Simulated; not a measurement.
**BeTe: reading a single point**

```
Be Te
1.0
     0.00000    2.71355    2.71355
     2.71355    0.00000    2.71355
     2.71355    2.71355    0.00000
Be Te
1 1
Direct
  0.00000 0.00000 0.00000
  0.25000 0.25000 0.25000
```

The numbers come from plane-wave PAW DFT: a composed functional ({exchange: r2scan, correlation: pbesol}), no spin polarisation, 500 eV, 8×8×8 Γ-centred k points, fermi-dirac occupations (width 0.1 eV). Nothing was relaxed.

(1) How is the charge shared?

(2) What does the stress say?

(3) What is the band gap?

Origin: a known structure type with other elements, at an estimated volume, so it need not be a known compound. Caveats: no spin-orbit coupling, which can shift this gap by tenths of an eV.

Answers

(1) Bader charges in e: Be +1.60, Te -1.60. In the mean Be gives up most and Te takes most.

(2) The pressure is 9.6 GPa (compression positive), so with the atoms held at these fractions the cell would first expand.

(3) The gap is 2.43 eV, indirect (the least direct gap found is 4.27 eV). A semilocal functional usually gives too small a gap.

Run time: the run behind this (2 atoms in its input) took 27 s on one thread (processor not recorded). The program was a development build.
